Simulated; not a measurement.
An ordered 4-atom cell of Ga2AsP on the zincblende lattice (R3m) (r2SCAN geometry), in the program:

```
CELL_PARAMETERS angstrom
1.96493 1.13445 6.41996
-1.96493 1.13445 6.41996
0.00000 -2.26890 6.41996
ATOMIC_POSITIONS crystal
P 0.99995 0.99995 0.99995
As 0.50012 0.50012 0.50012
Ga 0.62739 0.62739 0.62739
Ga 0.12254 0.12254 0.12254
```

G0W0@r2SCAN with 322 empty bands, a screening cutoff of 140 eV and a 4×4×4 mesh (PAW, contour deformation) gives 1.954 eV over the mesh points, from an r2SCAN gap of 1.459 eV; it sums over 345 bands with 337 plane waves in the screening and a wave cutoff of 500 eV. The G0W0 figures hold for the stated bands, cutoff and mesh and aren't extrapolated. Simulation only: spin-unpolarised, and no claim that this is the phase found in nature.

Problem. Estimate the gap with empty bands 139, screening cutoff 80 eV.

Solution. 1.921 eV (-0.033 eV), from a Kohn-Sham gap of 1.459 eV.

Problem. Estimate the gap with starting point PBE.

Solution. 1.785 eV (-0.169 eV), from a Kohn-Sham gap of 0.988 eV.

The runs are scalar-relativistic, without spin-orbit coupling.

With a shallow d shell on the cation, G0W0 converges slowly in bands and cutoff, so these values are in doubt.

Time and hardware: 3 timed runs behind this (inputs of 4 atoms) took 2.4 to 10 min of wall time each, on 2 threads of Arm Neoverse V1. Launch command: `dft run input.yaml --threads 2 --pin off --max-ram 3686MiB --backend cpu --events-out ev --progress --plain --runs-dir out`. The hosts were shared, and the program was a development build.
